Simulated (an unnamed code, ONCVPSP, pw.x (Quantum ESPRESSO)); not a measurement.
# From atom to crystal: ONCV potential for W

tungsten, optimised norm-conserving Vanderbilt (ONCV), made with ONCVPSP 4.0.1.1 (patched build) (PBEsol, scalar-relativistic). Core [Kr] 4d10 4f14, reference 5s2 5p6 5d4 6s2. Waves: 5s+6s: rc 2.00 bohr, ncon 3, nbas 7, qcut 5 1/bohr, 2 projectors; 5p: rc 1.95 bohr, ncon 3, nbas 6, qcut 5.8 1/bohr, 2 projectors, debl 0.9 Ha; 5d: rc 1.75 bohr, ncon 4, nbas 9, qcut 5.4 1/bohr, 1 projector. Local part: polynomial inside 1.35 bohr (lpopt 5, dvloc0 0 Ha). Core correction: Teter function fitted to the true core (icmod 2), fcfact 0.25.

In the p channel the program set the typed energies aside and used -1.588, 0.250 Ha.

Atomic tests: cutoffs needed: 14 Ha and 25 Ha (the cutoffs (Ha) at which the residual kinetic energy of the hardest occupied pseudo-wave falls to 1 and 0.1 mHa per electron); ghost test: no bound ghost flagged; GHOST(+) flagged for s at 97.1 eV; largest excitation error: -169 meV (all-electron minus pseudo) for 5s2 5p5 5d4 6s2, out of 4 test configurations.

Crystal test: bcc W in pw.x 7.5, no spin, 15³ k-points, Fermi–Dirac smearing 0.01 Ry, cutoffs 60/240 Ry. The lattice is a test structure that the element need not adopt, and mesh and smearing are coarse.

pw.x input:

```
&control
  calculation='scf', prefix='x', pseudo_dir='./', outdir='./tmp', tstress=.true., disk_io='none'
/
&system
  ibrav=0, nat=1, ntyp=1, ecutwfc=60, ecutrho=240, nbnd=15,
  occupations='smearing', smearing='fd', degauss=0.01
/
&electrons
  conv_thr=1e-09, mixing_beta=0.4, electron_maxstep=70
/
ATOMIC_SPECIES
W 1.0 W.UPF
CELL_PARAMETERS angstrom
  -1.57698163 1.57698163 1.57698163
  1.57698163 -1.57698163 1.57698163
  1.57698163 1.57698163 -1.57698163
ATOMIC_POSITIONS crystal
W 0.0000 0.0000 0.0000
K_POINTS automatic
15 15 15 0 0 0
```

```bash
pw.x < W.scf.in > W.scf.out
```

How does the run end?

It converges; the pressure is -2.99 GPa against 0.22 GPa from all-electron LAPW.  The log shows:

```
     charge density cutoff     =     240.0000  Ry
     scf convergence threshold =      1.0E-09
     Exchange-correlation= PBESOL
     number of k points=   120  Fermi-Dirac smearing, width (Ry)=  0.0100
     iteration #  1     ecut=    60.00 Ry     beta= 0.40
     total energy              =    -147.75257182 Ry
     estimated scf accuracy    <       0.03973078 Ry
     iteration #  2     ecut=    60.00 Ry     beta= 0.40
     total energy              =    -147.75302023 Ry
     estimated scf accuracy    <       0.00608254 Ry
     iteration #  3     ecut=    60.00 Ry     beta= 0.40
     total energy              =    -147.75373697 Ry
     estimated scf accuracy    <       0.00038253 Ry
     iteration #  4     ecut=    60.00 Ry     beta= 0.40
     total energy              =    -147.75375619 Ry
     estimated scf accuracy    <       0.00000610 Ry
     iteration #  5     ecut=    60.00 Ry     beta= 0.40
     total energy              =    -147.75375730 Ry
     estimated scf accuracy    <       0.00000045 Ry
     iteration #  6     ecut=    60.00 Ry     beta= 0.40
     total energy              =    -147.75375739 Ry
     estimated scf accuracy    <       0.00000001 Ry
     iteration #  7     ecut=    60.00 Ry     beta= 0.40
     total energy              =    -147.75375739 Ry
     estimated scf accuracy    <          2.1E-09 Ry
     iteration #  8     ecut=    60.00 Ry     beta= 0.40
     the Fermi energy is    22.2949 ev
!    total energy              =    -147.75375739 Ry
     estimated scf accuracy    <          3.2E-10 Ry
     smearing contrib. (-TS)   =      -0.00222774 Ry
     The total energy is F=E-TS. E is the sum of the following terms:
     one-electron contribution =     -17.87229644 Ry
     hartree contribution      =      17.03631150 Ry
     xc contribution           =     -27.23860092 Ry
     ewald contribution        =    -119.67694379 Ry
     convergence has been achieved in   8 iterations
          total   stress  (Ry/bohr**3)                   (kbar)     P=      -29.89
     Message from routine punch:
     Nothing written, as per user request (disk_io='none')
```

One of the runs behind this, made with ONCVPSP, took 6.4 s of wall time on one thread of Arm Neoverse N1. The command was `oncvpsp.x < W.dat > W.out`. The machine was shared with other jobs, which can slow a run.
